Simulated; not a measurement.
Relaxed sheet of EuBrCl:

```
CELL_PARAMETERS angstrom
4.13342 0.00000 0.00000
-2.06671 3.57964 0.00000
0.00000 0.00000 32.00000
ATOMIC_POSITIONS crystal
Eu 0.00000 0.00000 0.50247
Cl 0.33333 0.66667 0.55303
Br 0.33333 0.66667 0.44451
```

Level of theory: DFT PBE+D3(BJ), scalar-relativistic, plane waves, PAW. Plane waves to 420 eV, a k mesh through Γ of 9×9×1 on the computed 3-atom cell and Gaussian smearing (0.02 eV); collinear spin with starting moments 7.5 0.0 0.0 μB. No periodic images along c.

Atoms relax at each strain; gaps are the least on the k mesh and, where one was run, the band path; stress is positive in compression. Unstrained, the thickness is 3.473 Å; its gap was read on the k mesh alone and doesn't compare with the rows, so it is left out.

Under biaxial strain:

| strain (%) | ΔE (meV/cell) | σxx (N/m) | σyy (N/m) | gap | thickness (Å) |
| --- | --- | --- | --- | --- | --- |
| -4 | 54.1 | 1.56 | 1.56 | 0.56 eV | 3.573 |
| -2 | ? | ? | ? | ? | ? |
| +2 | 12.2 | -0.64 | -0.64 | 0.84 eV | 3.430 |
| +4 | 47.9 | -1.22 | -1.22 | 0.94 eV | 3.393 |
| +7 | 141.1 | -1.95 | -1.95 | 1.10 eV | 3.346 |

Problem. Fill in the missing row.

Solution. ΔE (meV/cell): 13.2, σxx (N/m): 0.73, σyy (N/m): 0.73, gap: 0.65 eV, thickness (Å): 3.520.

The state reached may not be the lowest one. Spin-orbit coupling is left out, which matters for the bands of heavy elements. Without a Hubbard U the f levels lie too near the Fermi level, so gaps, band edges and the localisation of f electrons are unreliable. The sheet is a generated trial structure of the 1H type, which may not exist. Gaps are read on the k points sampled, so a band crossing between them can be missed. Semilocal functionals without U can misjudge the magnetic state of such a slab.

The stresses at ±2 % give slopes of 34 (xx) and 34 N/m (yy), which are C11 + C12 and C22 + C12 of the sheet. The energy agrees: (ΔE₊ + ΔE₋)/(ε²·A) with A = 14.80 Å² is 69 N/m, against their sum of 69 N/m.

Wall time of the runs with 3 atoms in the input, where recorded: PBE+D3(BJ) cell relaxation, 44 s; PBE+D3(BJ) relaxation (5 runs), 39 to 48 s each. They ran on 4 threads of Arm Neoverse V2. Launch command: `dft run input.yaml --threads 4 --pin off --max-ram 10240MiB --backend cpu --events-out ev --progress --plain --runs-dir out`. This isn't a like-for-like benchmark. The hosts were shared with other jobs. The program was a development build.
